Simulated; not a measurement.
The cell is a 12-atom cell of Si₃GeO₈ built on monoclinic HfO2 (relaxed group P2); cell and atoms were relaxed with r2SCAN. The symmetry is P2 (No. 3, monoclinic); conventional cell a = 4.132 Å, b = 5.105 Å, c = 4.555 Å, β = 90.6°, 8.01 Å³ an atom. Si is surrounded by 6 O at 1.76–1.80 Å; Si is surrounded by 6 O at 1.77–1.84 Å; Si is surrounded by 6 O at 1.75–1.84 Å; Ge is surrounded by 6 O at 1.85–1.92 Å; O is surrounded by 2 Si at 1.76–1.77 Å and 1 Ge at 1.92 Å; O is surrounded by 3 Si at 1.78–1.84 Å; O is surrounded by 2 Si at 1.77–1.84 Å and 1 Ge at 1.85 Å; O is surrounded by 2 Si at 1.75–1.80 Å and 1 Ge at 1.85 Å.

4 runs of a plane-wave code on this cell differ in the functional (and in the settings that go with it). Levels are in eV from each run's valence top; v1 is the last filled band, c1 the first empty one.

Run A, mean stress -1.9 GPa (compression positive):

| point | v4 | v3 | v2 | v1 | c1 | c2 |
| --- | --- | --- | --- | --- | --- | --- |
| Γ | -0.75 | -0.45 | -0.33 | 0.00 | 7.16 | 9.94 |
| Z | -1.72 | -1.55 | -0.29 | -0.19 | 8.60 | 10.22 |
| D | -0.99 | -0.78 | -0.74 | -0.62 | 9.13 | 11.66 |

Run B, mean stress +10.2 GPa (compression positive):

| point | v4 | v3 | v2 | v1 | c1 | c2 |
| --- | --- | --- | --- | --- | --- | --- |
| Γ | -0.78 | -0.39 | -0.27 | 0.00 | 4.40 | 7.08 |
| Z | -1.64 | -1.50 | -0.25 | -0.16 | 5.72 | 7.32 |
| D | -0.88 | -0.69 | -0.66 | -0.52 | 6.19 | 8.64 |

Run C, mean stress 0.0 GPa (compression positive):

| point | v4 | v3 | v2 | v1 | c1 | c2 |
| --- | --- | --- | --- | --- | --- | --- |
| Γ | -0.78 | -0.40 | -0.28 | 0.00 | 5.21 | 8.01 |
| Z | -1.67 | -1.53 | -0.25 | -0.16 | 6.52 | 8.28 |
| D | -0.90 | -0.70 | -0.67 | -0.54 | 7.00 | 9.69 |

Run D, mean stress -1.9 GPa (compression positive):

| point | v4 | v3 | v2 | v1 | c1 | c2 |
| --- | --- | --- | --- | --- | --- | --- |
| Γ | -0.75 | -0.45 | -0.33 | 0.00 | 6.40 | 9.16 |
| Z | -1.71 | -1.55 | -0.29 | -0.19 | 7.82 | 9.43 |
| D | -0.99 | -0.77 | -0.73 | -0.62 | 8.35 | 10.87 |

Question: Match the runs to PBE, r2SCAN, HSE06, PBE0.

Answer: A is PBE0, B is PBE, C is r2SCAN, D is HSE06. In order of the gap: PBE 4.40, r2SCAN 5.21, HSE06 6.40, PBE0 7.16 eV. The stress vanishes for r2SCAN, which relaxed the cell.

These are computed values for a spin-unpolarised cell that may be hypothetical; none is a measurement.

Spin-orbit coupling is left out.

The stress of a hybrid is loosely converged in these runs.

The meshes of the hybrids are coarse, so their gaps aren't converged to the digits shown.

Wall time of the runs with 12 atoms in the input: PBE band structure, 13 s; r2SCAN single point, 15 s; r2SCAN relaxation, 27 s; PBE relaxation, 58 s; PBE0 single point, 64 s; HSE06 single point, 66 s. They ran on one NVIDIA H100 GPU, with 2 threads of AMD EPYC 7R13 (Zen 3). This isn't a like-for-like benchmark. The hosts were shared, and the program was a development build.
